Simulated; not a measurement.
Levels of theory for Ga2SbN (ordering on wurtzite)

All numbers come from a PAW code. The cell comes from a prototype generator: it can be a known phase or a hypothetical one. No magnetic order is allowed.

An ordered 8-atom cell of Ga2SbN on the wurtzite lattice (Pmn2_1) (it has left that coordination), relaxed with r2SCAN. The symmetry is Pmn2_1 (No. 31, orthorhombic); conventional cell a = 3.156 Å, b = 9.036 Å, c = 5.336 Å, 19.02 Å³ an atom. N has 4 Ga at 1.94–1.98 Å; Sb has 3 Ga at 2.72–2.83 Å and 2 Sb at 3.16 Å; Ga has 3 N at 1.94–1.98 Å and 1 Sb at 2.72 Å; Ga has 1 N at 1.97 Å and 2 Sb at 2.76–2.83 Å.

```
CELL_PARAMETERS angstrom
3.15581 0.00000 0.00000
0.00000 9.03617 0.00000
0.00000 0.00000 5.33632
ATOMIC_POSITIONS crystal
N 0.00000 0.95451 0.99907
Sb 0.50000 0.35106 0.94429
N 0.50000 0.04549 0.49907
Sb 0.00000 0.64894 0.44429
Ga 0.00000 0.94696 0.36939
Ga 0.50000 0.26036 0.43726
Ga 0.50000 0.05304 0.86939
Ga 0.00000 0.73964 0.93726
```

Relaxed lattice by functional, symmetry kept:
```json
{"functional": "PBE", "k mesh": "6×4×4", "a (Å)": "3.118", "b (Å)": "9.325", "c (Å)": "5.454", "volume (Å³/atom)": "19.82"}
{"functional": "r2SCAN", "k mesh": "8×4×4", "a (Å)": "3.156", "b (Å)": "9.036", "c (Å)": "5.336", "volume (Å³/atom)": "19.02"}
```

Gaps on the r2SCAN cell, each the least over its mesh and the special points:
```tsv
level	k mesh	gap (eV)	kind	edges	least direct gap (eV)
PBE	8×4×6	none (overlap 3.22)	–	–	–
PBE+SOC	8×4×6	none (overlap 3.13)	–	–	–
r2SCAN	8×4×6	none (overlap 3.46)	–	–	–
```
All runs use a smearing of 0.02 eV.
Wave cutoffs: 420 eV, 500 eV (r2SCAN).
Points off the special ones are mesh points or PBE's searched band edges, reused at the other levels.

r2SCAN gives no gap: the lowest nominally empty band dips 3.46 eV below the top of the last filled one (its bottom at S–Y (0.20 of the way from S), the top at Z–U (0.25 of the way from Z)), so the cell is a metal or semimetal at this level. PBE+SOC gives no gap: the lowest nominally empty band dips 3.13 eV below the top of the last filled one (its bottom at S–Y (0.20 of the way from S), the top at Z–U (0.25 of the way from Z)), so the cell is a metal or semimetal at this level.

No level opens a gap, but no hybrid is among them, and semilocal functionals can close a real gap.

Only the levels marked +SOC include spin-orbit coupling.

Cost: 5 timed runs behind this (inputs of 8 atoms) needed 12 s to 7.7 min of wall time each (median 41 s), on 2 threads of AMD EPYC 7R13 (Zen 3), plus one NVIDIA H100 GPU for one of the runs. Among them: PBE band structure, 39 s on 2 threads; r2SCAN single point, 41 s on 2 threads; r2SCAN relaxation, 3.4 min on 2 threads; PBE relaxation, 7.7 min on 2 threads. Launch command of the longest: `dft run input.yaml --threads 2 --pin off --max-ram 29491MiB --backend cpu --events-out ev --progress --plain --runs-dir out`. This isn't a like-for-like benchmark. The hosts were shared with other jobs. The program was a development build.
